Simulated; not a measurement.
Crystal: PrO, rock salt type, 2 atoms in the cell.

All numbers below come from r²SCAN, plane waves, PAW datasets (earlier set, tuned by hand).

Cutoff 1050 eV; k-mesh 12×12×12 Γ-centred; Fermi–Dirac smearing of 0.1 eV; no spin polarisation; no spin–orbit coupling.

The fit to the energies gives V₀ = 15.020 Å³/atom (a₀ = 4.935 Å), B₀ = 147 GPa, B₀′ = 4.22.

(1) What pressure does the program print at V = 14.738 Å³/atom, and how far above the lowest computed point (V = 15.189 Å³/atom) does the energy lie?

## Answers

(1) 2.90 GPa and 1.66 meV/atom. All points:

| V (Å³/atom) | a (Å) | E − E(min) (meV/atom) | P (GPa) |
| --- | --- | --- | --- |
| 13.835 | 4.8013 | 48.53 | 14.32 |
| 14.287 | 4.8530 | 17.06 | 8.18 |
| 14.738 | 4.9035 | 1.66 | 2.90 |
| 15.189 | 4.9530 | 0.00 | -1.60 |
| 15.640 | 5.0016 | 10.06 | -5.43 |

The stress includes the program's correction for the finite plane-wave basis.

The open f shell is treated without spin here, so this is a model state and not the ground state. With an open f shell the self-consistent state may not be the lowest one.
